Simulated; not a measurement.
The calculation used an electronic-structure code, DFT PBE, scalar-relativistic, plane waves, PAW. Settings: cutoff 420 eV, Γ-centred meshes spaced at most about 0.3 Å⁻¹, and about 0.25 Å⁻¹ or finer for metals (2π included), Gaussian smearing. No spin polarisation.

Each guess is relaxed in cell and atoms at zero pressure, on a coarse mesh first where it starts far from rest and then on a converged one. The steps can't lower the symmetry of the start, but it can rise. Energies are static (0 K, no zero-point motion).

Two unrelaxed guesses for TiSi2N3:

A. (collinear spin from parallel moments)

```
CELL_PARAMETERS angstrom
3.28952 0.00000 0.00000
-1.64476 2.84881 0.00000
0.00000 0.00000 8.05765
ATOMIC_POSITIONS crystal
Ti 0.00000 0.00000 0.00000
Si 0.33333 0.66667 0.33333
Si 0.66667 0.33333 0.66667
N 0.33333 0.66667 0.83333
N 0.66667 0.33333 0.16667
N 0.00000 0.00000 0.50000
```

B. (collinear spin from parallel moments)

```
CELL_PARAMETERS angstrom
3.28952 0.00000 0.00000
-1.64476 2.84881 0.00000
0.00000 0.00000 8.05765
ATOMIC_POSITIONS crystal
Ti 0.00000 0.00000 0.50000
Si 0.66667 0.33333 0.83333
Si 0.33333 0.66667 0.16667
N 0.33333 0.66667 0.66667
N 0.66667 0.33333 0.33333
N 0.00000 0.00000 0.00000
```

Problem. Do they relax into the same structure? If not, which is lower?

Solution. Yes. Both fall into one structure. A: P-3m1 at 12.6 Å³/atom → P-3m1 at 8.8 Å³/atom; B: P-3m1 at 12.6 Å³/atom → P-3m1 at 8.8 Å³/atom. Conventional cell: a = 2.810 Å, c = 7.702 Å. Around Ti lie 6 N at 2.36 Å and 6 Ti at 2.81 Å; Si is surrounded by 3 N at 1.85 Å and 3 N at 2.05 Å; N on a site of symmetry 3m is surrounded by 3 Si at 1.85 Å and 3 Ti at 2.36 Å; N on a site of symmetry -3m is surrounded by 6 Si at 2.05 Å.

```cif
data_structure
_symmetry_space_group_name_H-M 'P-3m1'
_symmetry_Int_Tables_number 164
_cell_length_a 2.8098
_cell_length_b 2.8098
_cell_length_c 7.7018
_cell_angle_alpha 90.000
_cell_angle_beta 90.000
_cell_angle_gamma 120.000
_cell_volume 52.66
loop_
_atom_site_label
_atom_site_type_symbol
_atom_site_symmetry_multiplicity
_atom_site_Wyckoff_symbol
_atom_site_fract_x
_atom_site_fract_y
_atom_site_fract_z
_atom_site_occupancy
Ti1 Ti 1 b 0.00000 0.00000 0.50000 1
Si1 Si 2 d 0.66667 0.33333 0.83626 1
N1 N 2 d 0.33333 0.66667 0.72215 1
N2 N 1 a 0.00000 0.00000 0.00000 1
```

Ends held by symmetry can be saddle points. This end isn't the lowest form computed: that has space group Cm (No. 8) and lies 192 meV/atom below it. Some candidate types were left out of the draw beforehand, so a known form may be missing.
